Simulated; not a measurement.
The calculation used DFT PBE, scalar-relativistic, plane waves, PAW. Cutoff 420 eV, Γ-centred meshes of about 0.25 Å⁻¹ or finer for metals and 0.3 Å⁻¹ for insulators (2π included), Gaussian smearing. No spin polarisation.

A search over trial structures of Zr2Pb2O3 gave this relaxed cell.

```
CELL_PARAMETERS angstrom
3.34432 0.00000 0.00000
-1.67216 2.89627 0.00000
0.00000 0.00000 14.50144
ATOMIC_POSITIONS crystal
Zr 0.66667 0.33333 0.90817
Zr 0.33333 0.66667 0.09183
Pb 0.33333 0.66667 0.40218
Pb 0.66667 0.33333 0.59782
O 0.33333 0.66667 0.84596
O 0.66667 0.33333 0.15404
O 0.00000 0.00000 0.00000
```

Wave vectors count in units of this cell's reciprocal vectors.

**Question.** Is this structure dynamically stable?

**Answer.** No. The phonons on a 3×3×1 q mesh of the computed 7-atom cell go imaginary, to 193i cm⁻¹ at q = (0.33, 0.33, 0.00). (Phonon run: 12×12×2 k mesh, Gaussian smearing of 0.10 eV.) A kick in a repeat of the cell lowered it by 12 meV/atom on a coarse mesh, into P1, which no converged run confirmed. Zr is surrounded by 3 O at 2.13 Å and 3 O at 2.35 Å; Pb is surrounded by 9 Pb at 3.34–3.43 Å; O on a site of symmetry 3m is surrounded by 3 Zr at 2.13 Å; around O on a site of symmetry -3m lie 6 Zr at 2.35 Å.

Weakly bound directions are ill-defined at this level, which has no dispersion term. These runs have no spin–orbit coupling, which can matter for Pb. Phonons of metals hang on the k mesh and the smearing.

Wall-clock times, where recorded: PBE cell relaxation (7 atoms), 62 s on one thread; PBE phonon run, 23 min on 3 threads. They ran on Intel Xeon at 2.5 GHz (Skylake/Cascade Lake). Launch command of the longer: `dft run input.yaml --threads 3 --pin off --max-ram 7680MiB --backend cpu --events-out ev --progress --plain --runs-dir out`. This isn't a like-for-like benchmark. The hosts were shared, and the program was a development build.
